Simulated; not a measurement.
# V2O5: from a guess to a relaxed structure

Theory: DFT PBE, scalar-relativistic, plane waves, PAW. Cutoff 420 eV, Gaussian smearing, Γ-centred meshes. Cell and atoms relax first on a coarse mesh and then on a converged one. In between, the cell is made exact in the group found at 0.06 Å. The steps can't lower the symmetry of their start. Collinear spin, starting moments V 2.0 (×2) μB; they died out on the coarse mesh, so the last step has no spin.

The guess for V2O5 was made by a generator: 5-connected net, bridging atoms on its edges (P6/mmm, No. 191). Lengths were set from tabulated atomic sizes, so they are only a guess.

```yaml
crystal:
  lattice:
    - [6.99268, 0.00000, 0.00000]
    - [-3.49634, 6.05583, 0.00000]
    - [0.00000, 0.00000, 4.20809]
  atoms:
    - { symbol: V, position: [0.33333, 0.66667, 0.50000] }
    - { symbol: V, position: [0.66667, 0.33333, 0.50000] }
    - { symbol: O, position: [0.33333, 0.66667, 0.00000] }
    - { symbol: O, position: [0.00000, 0.50000, 0.50000] }
    - { symbol: O, position: [0.50000, 0.50000, 0.50000] }
    - { symbol: O, position: [0.50000, 0.00000, 0.50000] }
    - { symbol: O, position: [0.66667, 0.33333, 0.00000] }
```

Energies over the elements count from the elements' standard structures at the same level (O₂ as a molecule), with no fitted energy shifts.

Question: Where does the relaxation end?

Answer: The symmetry stays P6/mmm (No. 191). The volume per atom shrinks by 32.5 %, from 25.5 to 17.2 Å³. The shortest distance goes from 2.02 Å (V–O) to 1.78 Å (V–O). The energy falls by about 0.83 eV/atom (the start's value is from the coarse mesh). Conventional cell: a = 6.165 Å, c = 3.655 Å. Around V lie 5 O at 1.78–1.83 Å; around O on a site of symmetry -6m2 lie 2 V at 1.83 Å; around O on a site of symmetry mmm lie 2 V at 1.78 Å.

```
V O
1.0
     6.16534    0.00000    0.00000
    -3.08267    5.33934    0.00000
     0.00000    0.00000    3.65515
V O
2 5
Direct
  0.33333 0.66667 0.50000
  0.66667 0.33333 0.50000
  0.33333 0.66667 0.00000
  0.00000 0.50000 0.50000
  0.50000 0.50000 0.50000
  0.50000 0.00000 0.50000
  0.66667 0.33333 0.00000
```

Question: How does it come out in energy, and is it a metal?

Answer: The formation energy is −2.140 eV/atom. The gap on the 6×6×10 mesh of the 7-atom cell is 0.17 eV.

It lies below the elements, which doesn't yet make it stable against other compounds or structures.

The last run used Gaussian smearing of 0.01 eV. Kohn–Sham gaps at this level usually fall short of measured ones. No Hubbard U is applied to the 3d shell of V. Trial moments died out on the coarse mesh, so the last step has no spin; another magnetic start might hold. Small gaps are read on the mesh alone, and bands can cross between its points. Symmetry constrained the relaxation, so the result can be a saddle point.

Wall time of the runs with 7 atoms in the input, where recorded: PBE single point, 15 s; PBE cell relaxation (3 runs), 7.5 to 73 s each. They ran on one thread of Arm Neoverse V1. Launch command: `dft run input.yaml --threads 1 --pin off --max-ram 2560MiB --backend cpu --events-out ev --progress --plain --runs-dir out`. This isn't a like-for-like benchmark. The hosts were shared, so the times are rough. The program was a development build.
